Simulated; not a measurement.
**ZrS2: a single-point run**

Wanted: a converged single-point run for ZrS2, and a check of what comes out. The structure is shown as the input types it. The cell is built on a prototype (CdCl2 type) and needn't be the phase found in nature.

Program: an electronic-structure code. Level of theory: density functional or hybrid calculation with the settings of its input, plane waves (as first typed). These are calculated values, not measurements.

5 further runs of the same task are left out: 1 for a known fault of the program, 4 that didn't finish.

## 1. Starting point

The structure is trigonal, space group R-3m (No. 166). Conventional cell: a = 3.679 Å, b = 3.679 Å, c = 17.968 Å, α = 90.00°, β = 90.00°, γ = 120.00°. Around Zr (site symmetry -3m) lie 6 S at 2.57 Å. S (site symmetry 3m) has 3 Zr at 2.57 Å as nearest neighbours.

As a file:

```
Zr S
1.0
     1.83946    1.06201    5.98935
    -1.83946    1.06201    5.98935
     0.00000   -2.12402    5.98935
Zr S
1 2
Cartesian
  0.0000 0.0000 0.0000
  0.0000 0.0000 4.5501
  0.0000 0.0000 13.4180
```

## 2. Input and run

input.yaml

```yaml
crystal:
  lattice:
    - [1.8394582232, 1.0620117003, 5.9893517665]
    - [-1.8394582232, 1.0620117003, 5.9893517665]
    - [0.0, -2.1240234006, 5.9893517665]
  atoms:
    - { symbol: Zr, position: [0.0, 0.0, 0.0] }
    - { symbol: S, position: [0.2532313291, 0.2532313291, 0.2532313291] }
    - { symbol: S, position: [0.7467686709, 0.7467686709, 0.7467686709] }
kpoints:
  mp_grid: { grid: [6, 6, 6] }
hamiltonian:
  xc: pbe
scf:
  occupations: { method: fixed }
  n_extra_bands: 4
  convergence: { dr2_threshold: 0.01 }
  max_iter: 91
output:
  forces: true
  stress: true
  eigenvalues: true
```

The run is started by

```sh
$ dft run input.yaml --threads 4 --pin off --max-ram 3686MiB --backend cpu --events-out ev --progress --plain --runs-dir out
```

Q: Will this input give a usable result? If not, why, and what should change?

The program finished normally, with warnings (force scf threshold loose, stress scf threshold loose). Its log warns: «scf.convergence.dr2_threshold = 1e-2 eV is looser than this run's default, which is 1e-7 eV or tighter. The error in the forces grows as the threshold's square root ...»

The threshold asked is loose, but the program put off the close and ended at dr2 = 4.0e-8, so little accuracy was lost here.

To check: delete scf.convergence.dr2_threshold (the default then holds).

Run times: of two timed runs behind this (inputs of 3 atoms), the shorter took 1.5 s of wall time and the longer 1.6 s, on 4 threads (processor not recorded). Among them: PBE single point, 1.5 s. The program was a development build.
